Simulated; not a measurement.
Two free-standing sheets computed with a PAW code: NaF (honeycomb monolayer, relaxed with r2SCAN, a = 3.686 Å); PtS2 (1T monolayer, relaxed with r2SCAN, a = 3.538 Å). Levels count from the vacuum; they are Kohn-Sham or hybrid levels of free sheets, without interface dipoles, strain from stacking or quasiparticle shifts. Simulated, non-magnetic, generated structures, which need not be known phases.

```csv
level,NaF valence top (eV),NaF conduction bottom (eV),PtS2 valence top (eV),PtS2 conduction bottom (eV)
PBE,-6.88,-1.40,-6.36,-4.53
r2SCAN,-7.27,-0.91,-6.66,-4.61
HSE06,-8.36,-1.06,-7.05,-4.38
PBE0,-8.77,-0.75,-7.41,-4.07
```

Task: Work out the band offsets of the pair with HSE06.

Result: Valence offset: -7.05 − (-8.36) = 1.31 eV, with PtS2 on top. Conduction offset: |-1.06 − (-4.38)| = 3.32 eV, with PtS2 lower.

Task: Which type of alignment is that, and where do carriers collect?

Result: Type I: both edges of PtS2 lie inside the gap of NaF, so electrons and holes collect in PtS2. All levels in the table give this type.

Task: What is the lattice mismatch?

Result: (3.538 − 3.686)/3.686 = -4.0 %, so a stack forms a moiré pattern or strains both layers.

Task: Do the edges of NaF straddle the water redox levels at pH 0, −4.44 and −5.67 eV?

Result: The conduction bottom, -1.06 eV, lies 3.38 eV above H⁺/H₂, and the valence top, -8.36 eV, 2.69 eV below O₂/H₂O: yes, before overpotentials and solvation.

No spin-orbit coupling is included; it can move band edges with weight on the heavy atoms by tenths of an eV.

Where an edge lies off the special points, it is a point of the mesh or the k point where a search put PBE's edge or least direct gap, reused for the other functionals, whose own edges may lie a little apart; PBE's own value is read along its path and can be a few hundredths of an eV high.

The meshes of the hybrids are coarse, so their gaps aren't converged to the digits shown.

For some runs the program warns that the potential is rough where the density is thin, which bears on the empty states there.

Wall-clock times, where recorded: PBE band structure (2 runs, 2 to 3 atoms), 4.8 to 5.5 s each on 2 threads; r2SCAN single point (2 runs, 2 to 3 atoms), 9.5 to 10 s each on 2 threads; r2SCAN relaxation (2 atoms), 21 s on one NVIDIA H100 GPU, with 2 threads; HSE06 single point (2 atoms), 27 s on one NVIDIA H100 GPU, with 2 threads; PBE0 single point (2 atoms), 29 s on one NVIDIA H100 GPU, with 2 threads; PBE relaxation (2 atoms), 34 s on one NVIDIA H100 GPU, with 2 threads. They ran on 2 threads of AMD EPYC 7R13 (Zen 3), where recorded, plus one NVIDIA H100 GPU for 4 of the runs. This isn't a like-for-like benchmark. Some hosts were shared, and the program was a development build.
